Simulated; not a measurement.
**Energy, volume and coordination in La3Si2F**

All numbers below come from DFT PBE, scalar-relativistic, plane waves, PAW. All cells share a 420 eV cutoff and Γ-centred k meshes spaced at most about 0.3 Å⁻¹ (about 0.25 or finer for metals, 2π included). No spin polarisation.

Temperature and zero-point effects are left out. Rows are sorted by volume; energies count from the lowest form computed. Coordination counts La or Si atoms around F (for each partner element, those within 1.25 times its shortest distance or 1.15 times the sum of covalent radii, where it is the nearest in units of that sum or under 1.3; the shortest distance is added where it exceeds 1.18 times the sum of covalent radii). The table shows 5 of 7 forms computed.

| row | form | source | atoms | coordination | V (Å³/atom) | gap on mesh (eV) | ΔE (meV/atom) |
| --- | --- | --- | --- | --- | --- | --- | --- |
| 1 | P-3m1 | invented | 6 | F 8 | 24.5 | 0 | 179 |
| 2 | P-3m1 | invented | 6 | F 6 | 26.4 | 0 | 0 |
| 3 | Cmmm | invented | 6 | F 6 | 29.1 | 0 | ? |
| 4 | P4/mmm | invented | 6 | F 2 | 30.2 | 0 | 888 |
| 5 | P6/mmm | invented | 6 | F 12 from 4.4 Å | 35.9 | 0 | 691 |

The cell of row 3:

```cif
data_structure
_symmetry_space_group_name_H-M 'P 1'
_symmetry_Int_Tables_number 1
_cell_length_a 7.4551
_cell_length_b 7.4551
_cell_length_c 4.2908
_cell_angle_alpha 90.000
_cell_angle_beta 90.000
_cell_angle_gamma 132.969
_cell_volume 174.50
loop_
_atom_site_label
_atom_site_type_symbol
_atom_site_fract_x
_atom_site_fract_y
_atom_site_fract_z
_atom_site_occupancy
La1 La 0.13684 0.86316 0.50000 1
La2 La 0.86316 0.13684 0.50000 1
La3 La 0.50000 0.50000 0.00000 1
Si1 Si 0.65211 0.34789 0.50000 1
Si2 Si 0.34789 0.65211 0.50000 1
F1 F 0.00000 0.00000 0.00000 1
```

Q: Estimate the missing energy, and say where the row ranks.

A: 0.30 eV/atom, which puts it above row 1 and below row 5. Counting La or Si atoms around F, row 3 and the lowest form (row 2) both have F 6.

An observed structure of this formula, if there is one, may be missing.

Cells relaxed within their symmetry can be saddle points. Some types were kept out of the candidates beforehand, so the set may lack a known form.
